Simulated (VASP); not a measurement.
Input of a VASP 6.6.1 run:

Contents of INCAR:

```
PREC = Accurate ; ENCUT = 500
EDIFF = 1E-6 ; ISMEAR = 0
SIGMA = 0.05 ; LREAL = False
LASPH = True ; NELM = 120
ALGO = Normal ; ISIF = 2
LWAVE = False ; LCHARG = True
GGA = PE ; LELF = True
LVHAR = True ; NBANDS = 17
GGA_COMPAT = False
```

Contents of KPOINTS:

```
regular mesh
0
Gamma
  6 6 6
```

File POSCAR:

```
TePb
1.0
    0.0000000000      3.2848036221      3.2848036221
    3.2848036221      0.0000000000      3.2848036221
    3.2848036221      3.2848036221      0.0000000000
Te Pb
1 1
Direct
    0.5000000000      0.5000000000      0.5000000000
    0.0000000000      0.0000000000      0.0000000000
```

Potentials or basis: VASP PAW PBE potentials, release 64 (Te, Pb_d).

Command:

```console
$ cat potpaw_PBE.64/Te/POTCAR potpaw_PBE.64/Pb_d/POTCAR > POTCAR
$ mpirun -np 1 vasp_std > vasp.out
```

(1) Estimate the pressure.

(2) What does it give for the band gap on the k mesh?

## Answers

(1) -0.1 GPa.

(2) 0.83 eV.

Caveat: spin-orbit coupling is left out, which moves the levels of the heavy elements.

**Experimental background.**

From a printed reference work, monograph, for a bulk crystal of TePb at 4.2 K: band gap 0.19 eV (direct).

Measured gap of TePb: 0.19 eV (direct; 4.2 K; a printed reference work, monograph). This calculation gives 0.83 eV (+0.64 eV). Spin-orbit coupling on Pb, Te is left out. The value is that of PBE on a finite k mesh, which can miss the band edges, without temperature or zero-point motion.

Timing: the PBE single point behind this (2 atoms in its input) took 20 s on one MPI rank of Intel Xeon 8481C. The host was shared with other jobs.
